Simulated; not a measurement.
**Be₂CdSe₃: which arrangement of Be and Cd?**

Level of theory: DFT PBE, scalar-relativistic, plane waves, PAW. All cells share a 420 eV cutoff and Γ-centred k meshes spaced about 0.3 Å⁻¹ or finer (0.25 for metals, 2π included). No spin polarisation.

Temperature and zero-point effects are left out. Each row is a relaxed arrangement of Be and Cd on shared sites of the zinc blende type. The column n gives the unlike atoms among the 12 nearest shared sites, averaged over those sites; energies count from the lowest row.

| row | space group | source | atoms | n (of 12) | V (Å³/atom) | gap on mesh (eV) | ΔE (meV/atom) |
| --- | --- | --- | --- | --- | --- | --- | --- |
| 1 | P3m1 (No. 156) | invented | 6 | 4.00 | 21.05 | 1.44 | 70 |
| 2 | I-4m2 (No. 119) | invented | 6 | 5.33 | 20.93 | 1.89 | ? |
| 3 | Imm2 (No. 44) | invented | 6 | 6.67 | 20.72 | 2.00 | 0 |

The cell of row 2:

```cif
data_structure
_symmetry_space_group_name_H-M 'I-4m2'
_symmetry_Int_Tables_number 119
_cell_length_a 3.8311
_cell_length_b 3.8311
_cell_length_c 17.1100
_cell_angle_alpha 90.000
_cell_angle_beta 90.000
_cell_angle_gamma 90.000
_cell_volume 251.13
loop_
_atom_site_label
_atom_site_type_symbol
_atom_site_symmetry_multiplicity
_atom_site_Wyckoff_symbol
_atom_site_fract_x
_atom_site_fract_y
_atom_site_fract_z
_atom_site_occupancy
Be1 Be 4 e 0.00000 0.00000 0.32333 1
Cd1 Cd 2 a 0.00000 0.00000 0.00000 1
Se1 Se 2 d 0.50000 0.00000 0.25000 1
Se2 Se 4 f 0.00000 0.50000 0.10576 1
```

**Question.** Take rows 1 and 3 to fix a model with nearest pairs alone, and estimate the missing value.

**Answer.** The slope is (0 − 70)/(6.67 − 4.00) = -26.2 meV/atom for each unlike neighbour. At n = 5.33 that gives 70 + (-26.2) × (5.33 − 4.00) = 35 meV/atom. The computed value is 25 meV/atom, so the model is off by +10. For this one row the model comes near; strain from unlike sizes and farther pairs are left out.

Kohn–Sham gaps at this level usually fall short of measured ones. The lowest form computed is outside the table: Cmc2_1, 16 meV/atom below the lowest row. Only small cells were tried; in real samples the shared sites are often disordered. Some candidate types were left out of the draw beforehand, so a known form may be missing.

Run times: 10 of the runs behind this (PBE cell relaxation; inputs of 6 to 12 atoms) took 26 s to 8.3 min of wall time each (median 2.3 min), on one thread of Arm Neoverse V1. Launch command: `dft run input.yaml --threads 1 --pin off --max-ram 2560MiB --backend cpu --events-out ev --progress --plain --runs-dir out`. The hosts were shared, and the program was a development build.
